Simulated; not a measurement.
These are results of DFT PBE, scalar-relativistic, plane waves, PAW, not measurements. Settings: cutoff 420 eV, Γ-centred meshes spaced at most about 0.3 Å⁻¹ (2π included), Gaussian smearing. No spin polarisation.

All energies are static (0 K, no zero-point motion).

Compare these two cells of Be₃CdTe₄, each relaxed at this level.

A.

```
CELL_PARAMETERS angstrom
2.07242 1.19651 13.84151
-2.07242 1.19651 13.84151
0.00000 -2.39302 13.84151
ATOMIC_POSITIONS crystal
Be 0.24377 0.24377 0.24377
Be 0.49929 0.49929 0.49929
Be 0.75510 0.75510 0.75510
Cd 0.99671 0.99671 0.99671
Te 0.92897 0.92897 0.92897
Te 0.18478 0.18478 0.18478
Te 0.69654 0.69654 0.69654
Te 0.44035 0.44035 0.44035
```

B.

```
CELL_PARAMETERS angstrom
5.91327 0.00000 0.00000
0.00000 5.91327 0.00000
0.00000 0.00000 5.91327
ATOMIC_POSITIONS crystal
Be 0.00000 0.50000 0.50000
Be 0.50000 0.50000 0.00000
Be 0.50000 0.00000 0.50000
Cd 0.00000 0.00000 0.00000
Te 0.73086 0.73086 0.26914
Te 0.73086 0.26914 0.73086
Te 0.26914 0.73086 0.73086
Te 0.26914 0.26914 0.26914
```

Problem. Which would you expect to be lower, and how large is the difference?

Solution. B is lower, by 4 meV/atom. A has Be and Cd ordered on zinc blende sites, space group R3m (No. 160), 25.7 Å³/atom and a gap of 1.31 eV on its mesh; B has Be and Cd ordered on zinc blende sites, space group P-43m (No. 215), 25.8 Å³/atom and a gap of 1.88 eV. Counting Te atoms around Be and Cd (those within 1.25 times the shortest such distance or 1.15 times the sum of covalent radii), A and B both have Be 4, Cd 4. Both come from invented guesses. The lowest form computed isn't among them: it has Be and Cd ordered on wurtzite sites, space group Pmn2_1 (No. 31), 25.6 Å³/atom and lies 33 meV/atom below the best shown.

Spin–orbit coupling, which can matter for Te, is left out. Kohn–Sham gaps at this level usually fall short of measured ones. The missing spin–orbit coupling can work the other way here. Cells relaxed within their symmetry can be saddle points. Some structure types and database cells were kept out of the candidates from the start, so a known form may be missing.
